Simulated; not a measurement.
# RaS (PtS type): equation of state

An exercise on one series of results from a longer session: the logs are not shown, and one member is left open.

Program: an electronic-structure code. Level of theory: DFT PBEsol, scalar-relativistic, plane waves, PAW. These are calculated values, not measurements.

### Starting point

It takes space group P4_2/mmc (No. 131, tetragonal). The conventional cell has a = 4.638 Å, b = 4.638 Å, c = 8.334 Å, α = 90.00°, β = 90.00°, γ = 90.00°. Ra (site symmetry mmm) is surrounded by 4 S at 3.12 Å. S (site symmetry -4m2) has 4 Ra at 3.12 Å as nearest neighbours.

Coordinates:

```cif
data_structure
_symmetry_space_group_name_H-M 'P4_2/mmc'
_symmetry_Int_Tables_number 131
_cell_length_a 4.6381
_cell_length_b 4.6381
_cell_length_c 8.3339
_cell_angle_alpha 90.000
_cell_angle_beta 90.000
_cell_angle_gamma 90.000
_cell_volume 179.28
loop_
_atom_site_label
_atom_site_type_symbol
_atom_site_symmetry_multiplicity
_atom_site_Wyckoff_symbol
_atom_site_fract_x
_atom_site_fract_y
_atom_site_fract_z
_atom_site_occupancy
Ra1 Ra 2 c 0.00000 0.50000 0.00000 1
S1 S 2 e 0.00000 0.00000 0.25000 1
```

An earlier run at PBEsol left this cell at 44.820 Å³/atom and -0.02 GPa (8×8×4 mesh).

Volume factors to run: 0.980, 1.020, 0.960, 1.040.

The first run:

Input file input.yaml:

```yaml
crystal:
  lattice:
    - [4.6070091474, 0.0, 0.0]
    - [0.0, 4.6070091474, 0.0]
    - [0.0, 0.0, 8.2779428745]
  atoms:
    - { symbol: Ra, position: [0.0, 0.5, 0.0] }
    - { symbol: Ra, position: [0.5, 0.0, 0.5] }
    - { symbol: S, position: [0.0, 0.0, 0.25] }
    - { symbol: S, position: [0.0, 0.0, 0.75] }
basis:
  ecutwfc: 600
  ecutrho_ratio: 5
kpoints:
  mp_grid: { grid: [8, 8, 4] }
hamiltonian:
  xc: pbesol
scf:
  occupations: { method: gaussian, width: 0.05 }
output:
  forces: true
  stress: true
  eigenvalues: true
relax:
  f_tol: 0.01
  max_steps: 40
  cell: { stress_tol: 0.1, fix: [volume] }
```

Among the steps run: At 0.980 of the relaxed volume; Scaling the volume by 1.020; Volume × 0.960; Scaling the volume by 1.040.

One of the session's tables, all rows but one given; the rest of the session is left out.

It belongs to the step «The fit». 

| volume (Å³/atom) | energy (meV/atom) | pressure (GPa) | gap (eV) |
| --- | --- | --- | --- |
| 43.027 | 5.68 | 1.07 | 0.70 |
| 43.924 | ? | ? | ? |
| 44.820 | 0.00 | -0.02 | 0.69 |
| 45.717 | 1.46 | -0.50 | 0.67 |
| 46.613 | 5.47 | -0.93 | 0.66 |

Estimate the missing values for volume (Å³/atom) = 43.924.

Worked estimate for «energy (meV/atom)». A straight line through the neighbours (43.027, 5.68) and (44.820, 0.00) gives 5.68 + (0.00 − 5.68) × (43.924 − 43.027) / (44.820 − 43.027) = 2.84; a parabola fitted to 3 rows on both sides gives 1.41.

As computed: energy (meV/atom): 1.32; pressure (GPa): 0.50; gap (eV): 0.70. In «energy (meV/atom)» the line misses by +1.52 and the parabola by +0.09.

Wall-clock times with 4 atoms in the input, where recorded: PBEsol fixed-volume relaxation (4 runs), 26 to 27 s each; PBEsol single point, 32 s. They ran on 4 threads (processor not recorded). This isn't a like-for-like benchmark. The program was a development build.
